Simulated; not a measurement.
## Ga, A15: geometry optimisation

Theory: DFT, RPBE, plane waves (420 eV) with PAW, scalar-relativistic. (PAW data from PBE, frozen cores regenerated.)

k-point mesh 5×5×5, Fermi-Dirac smearing 0.1 eV, no spin polarisation. Cell and atoms relax.

Starting structure:

```
Ga
1.0
     5.39194    0.00000    0.00000
     0.00000    5.39194    0.00000
     0.00000    0.00000    5.39194
Ga
8
Direct
  0.00000 0.00000 0.00000
  0.50000 0.50000 0.50000
  0.25000 0.00000 0.50000
  0.75000 0.00000 0.50000
  0.50000 0.25000 0.00000
  0.50000 0.75000 0.00000
  0.00000 0.50000 0.25000
  0.00000 0.50000 0.75000
```

Q: What cell does the relaxation end in?

A: Pm-3n with a = 5.451 Å; 20.24 Å³ per atom against 19.59 at the start (3.3 %).

Q: How much energy does the relaxation gain?

A: 2.8 meV per atom.

Path of the relaxation (the plane waves are chosen anew near the end, which can shift the energy a little):

```
step  E − E(final) (meV/atom)  V (Å³/atom)  P (GPa)  max force (eV/Å)
   0                     2.77       19.595     1.43             0.000
   1                     0.26       20.312    -0.15             0.000
   2                     0.20       20.242    -0.01             0.000
   3                     0.00       20.242    -0.02             0.000
```

Run time: the RPBE relaxation behind this (8 atoms in its input) needed 11 s of wall time on 4 threads of Arm Neoverse N1, with a peak memory of 0.58 GiB. Command: `dft run input.yaml --threads 4 --pin off --max-ram 8192MiB --backend cpu --events-out ev --progress --plain --runs-dir out`. The host was shared with other jobs. The program was a development build.
